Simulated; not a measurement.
Computed with DFT PBE, scalar-relativistic, plane waves, PAW. All cells share a 420 eV cutoff and Γ-centred k meshes spaced at most about 0.3 Å⁻¹ (about 0.25 or finer for metals, 2π included). No spin polarisation.

Temperature and zero-point effects are left out.

Two forms of ScAl₃ were relaxed alike.

A.

```xyz
8
Lattice="5.3058 0.0000 0.0000 0.0000 5.3058 0.0000 0.0000 0.0000 5.3058" Properties=species:S:1:pos:R:3 pbc="T T T"
Sc    2.6529    2.6529    2.6529
Sc    0.0000    0.0000    0.0000
Al    2.6529    1.3264    0.0000
Al    0.0000    2.6529    3.9793
Al    1.3264    0.0000    2.6529
Al    2.6529    3.9793    0.0000
Al    0.0000    2.6529    1.3264
Al    3.9793    0.0000    2.6529
```

B.

```xyz
8
Lattice="5.8678 0.0000 0.0000 -2.9339 5.0817 0.0000 0.0000 0.0000 4.6861" Properties=species:S:1:pos:R:3 pbc="T T T"
Sc    2.9339    1.6939    1.1715
Sc    0.0000    3.3878    3.5146
Al    4.4735    0.8050    3.5146
Al    1.3943    0.8050    3.5146
Al    2.9339    3.4717    3.5146
Al   -1.5396    4.2767    1.1715
Al    1.5396    4.2767    1.1715
Al    0.0000    1.6100    1.1715
```

Question: Which form is favoured at zero pressure, and by what margin per atom?

Answer: B is lower, by 251 meV/atom. A has the A15 type, space group Pm-3n (No. 223), 18.7 Å³/atom and no gap on its mesh; B has the Ni3Sn (D0_19) type, space group P6_3/mmc (No. 194), 17.5 Å³/atom and no gap. Counting all near atoms (those within 1.25 times the shortest distance at each site; a plus sign parts nearer from farther groups), A has Sc 12, Al 2+12 and B has Sc 12, Al 12. The denser one is the lower, and pressure would at first widen the difference. In A, Sc has 12 Al at 2.97 Å; around Al lie 2 Al at 2.65 Å, 4 Sc at 2.97 Å and 8 Al at 3.25 Å. In B, around Sc lie 12 Al at 2.94 Å; Al is surrounded by 6 Al at 2.79–2.84 Å, 4 Sc at 2.94 Å and 2 Al at 3.08 Å. Both come from invented guesses. The lowest form computed isn't among them: it has the Cu3Au (L1_2) type, space group Pm-3m (No. 221), 17.3 Å³/atom, is reached from a Materials Project cell and lies 50 meV/atom below the best shown. Checks on B: no imaginary mode on a 1×1×2 q mesh.

Cells relaxed within their symmetry can be saddle points. Some candidate types were left out of the draw beforehand, so a known form may be missing.
